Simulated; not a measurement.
A crystal relaxed with r2SCAN has space group Imm2 (No. 44) and a = 3.890 Å, b = 11.739 Å, c = 5.582 Å.

```csv
atom,site,x,y,z
B,4d,0.5000,0.1708,0.5011
Xx,4d,0.0000,0.1825,0.2716
Ga,2a,0.0000,0.0000,0.0023
Xx,2b,0.5000,0.0000,0.7022
```

The r2SCAN gap is indirect, 0.27 eV (Γ to k = (1/6, -1/6, -0.406)), below the direct gap of 0.71 eV at X. HSE06 gives an indirect gap of 0.62 eV, from Γ to k = (1/6, -1/6, -0.406); the least direct gap is 1.06 eV at X. Meshes: r2SCAN 8×8×8, HSE06 4×4×4.

Task: Which element is Xx?
A. Sb
B. N
C. P
D. Nb

Result: A. Xx is Sb: an ordered 6-atom cell of GaB2Sb3 on the zincblende lattice (Imm2). Around B lie 4 Sb at 2.29–2.33 Å; around Sb lie 3 B at 2.29–2.33 Å and 1 Ga at 2.62 Å; around Ga lie 4 Sb at 2.57–2.62 Å; around Sb lie 2 B at 2.30 Å and 2 Ga at 2.57 Å.

No spin polarisation. The prototype was imposed, so other structures may be more stable.

No spin-orbit coupling is included; it can move band edges with weight on the heavy atoms by tenths of an eV.

Where an edge lies off the special points, it is a point of the mesh or the k point where a search put PBE's edge or least direct gap, reused for the other functionals, whose own edges may lie a little apart.

Coordinates of k points refer to the reciprocal vectors of the primitive cell of the runs.

Wall-clock times with 6 atoms in the input: PBE band structure, 32 s; r2SCAN single point, 46 s; PBE relaxation, 2.6 min; r2SCAN relaxation, 3.1 min; HSE06 single point, 7.1 min. They ran on 4 threads of Intel Xeon at 2.5 GHz (Skylake/Cascade Lake). The times give a sense of scale, and aren't a controlled comparison. The hosts were shared with other jobs. The program was a development build.
